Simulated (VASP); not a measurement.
Something may be wrong with this VASP 6.6.1 calculation of Li3Sb.

INCAR

```
  ALGO = Fast
  EDIFF = 1E-6
  ENCUT = 520
  GGA = PS
  ISIF = 2
  ISMEAR = 1
  LASPH = True
  LCHARG = False
  LREAL = False
  LWAVE = False
  NBANDS = 15
  NELM = 56
  PREC = Accurate
  SIGMA = 2.0
```

File KPOINTS:

```
k-points
0
Gamma
  5 5 4
```

Contents of POSCAR:

```
Li3Sb
1.0
    4.8526200000      0.0000000000      0.0000000000
   -2.4263100000      4.2024900000      0.0000000000
    0.0000000000      0.0000000000      5.3116300000
Li Sb
3 1
Direct
    0.0000000000      0.0000000000      0.5000000000
    0.3333300000      0.6666700000      0.0000000000
    0.6666700000      0.3333300000      0.0000000000
    0.0000000000      0.0000000000      0.0000000000
```

The input KPOINTS_OPT:

```
path GMKGALHA,LM,KH
15
line-mode
reciprocal
 0.0000000000  0.0000000000  0.0000000000  G
 0.5000000000  0.0000000000  0.0000000000  M

 0.5000000000  0.0000000000  0.0000000000  M
 0.3333333333  0.3333333333  0.0000000000  K

 0.3333333333  0.3333333333  0.0000000000  K
 0.0000000000  0.0000000000  0.0000000000  G

 0.0000000000  0.0000000000  0.0000000000  G
 0.0000000000  0.0000000000  0.5000000000  A

 0.0000000000  0.0000000000  0.5000000000  A
 0.5000000000  0.0000000000  0.5000000000  L

 0.5000000000  0.0000000000  0.5000000000  L
 0.3333333333  0.3333333333  0.5000000000  H

 0.3333333333  0.3333333333  0.5000000000  H
 0.0000000000  0.0000000000  0.5000000000  A

 0.5000000000  0.0000000000  0.5000000000  L
 0.5000000000  0.0000000000  0.0000000000  M

 0.3333333333  0.3333333333  0.0000000000  K
 0.3333333333  0.3333333333  0.5000000000  H
```

Potentials or basis: VASP PAW PBE potentials, release 64 (Li_sv, Sb).

Command:

```console
$ cat potpaw_PBE.64/Li_sv/POTCAR potpaw_PBE.64/Sb/POTCAR > POTCAR
$ mpirun -np 1 vasp_std > vasp.out
```

OUTCAR:

```text
EDIFF = 1E-6
   ENCUT = 520
   GGA = PS
   ISIF = 2
   ISMEAR = 1
   LASPH = True
   LREAL = False
   NELM = 56
   PREC = Accurate

 ion  position               nearest neighbor table
   1  0.000  0.000  0.500-   4 2.66   4 2.66
   2  0.333  0.667  0.000-   4 2.80   4 2.80   4 2.80
   3  0.667  0.333  0.000-   4 2.80   4 2.80   4 2.80
[... 207 lines left out ...]
  --------------------------------------------------------------------------------------
  -------------------------------------------------------------------------------------
  Total       -0.8117849     -0.8117743     -0.2813387      0.0000085      0.0000000      0.0000000
  in kB      -12.0071732    -12.0070159     -4.1613016      0.0001253      0.0000000      0.0000000
  external PRESSURE =      -9.3918302 kB  Pullay stress =       0.0000000 kB

 VOLUME and BASIS-vectors are now :
 -----------------------------------------------------------------------------
  energy-cutoff  :      520.00
  volume of cell :      108.32
      direct lattice vectors                 reciprocal lattice vectors
     4.852620000  0.000000000  0.000000000     0.206074244  0.118977083  0.000000000
    -2.426310000  4.202490000  0.000000000     0.000000000  0.237954165  0.000000000
     0.000000000  0.000000000  5.311630000     0.000000000  0.000000000  0.188266125

 POSITION                                       TOTAL-FORCE (eV/Angst)
 -----------------------------------------------------------------------------------
      0.00000      0.00000      2.65582        -0.000000      0.000000     -0.000000
     -0.00002      2.80167      0.00000         0.000080     -0.000046      0.000000
      2.42633      1.40082      0.00000        -0.000080      0.000046     -0.000000
      0.00000      0.00000      0.00000         0.000000      0.000000     -0.000000
 -----------------------------------------------------------------------------------
    total drift:                                0.000000      0.000000      0.000000

  FREE ENERGIE OF THE ION-ELECTRON SYSTEM (eV)
  ---------------------------------------------------
  free  energy   TOTEN  =       -11.9518791683 eV

  energy  without entropy=      -12.7503459680  energy(sigma->0) =      -12.21803477
```

On the terminal:

```text
POSCAR found type information on POSCAR LiSb
 POSCAR found :  2 types and       4 ions
 scaLAPACK will be used
[... 18 lines left out ...]
k-point batch [55-81\135]
k-point batch [82-108\135]
k-point batch [109-135\135]
```

What happened, and what is wrong with the input?

Self-consistency was reached. The input holds a flaw that was put in on purpose: smearing far too wide (ISMEAR = 1; SIGMA = 2). The program doesn't stop on it, so the numbers can't be trusted though the run ends normally.

Cost: of two timed runs behind this (inputs of 4 atoms), the shorter needed 1.8 min of wall time and the longer 2.6 min, on one MPI rank of Intel Xeon Platinum 8488C (Sapphire Rapids). The hosts were shared with other jobs, which can slow a run.
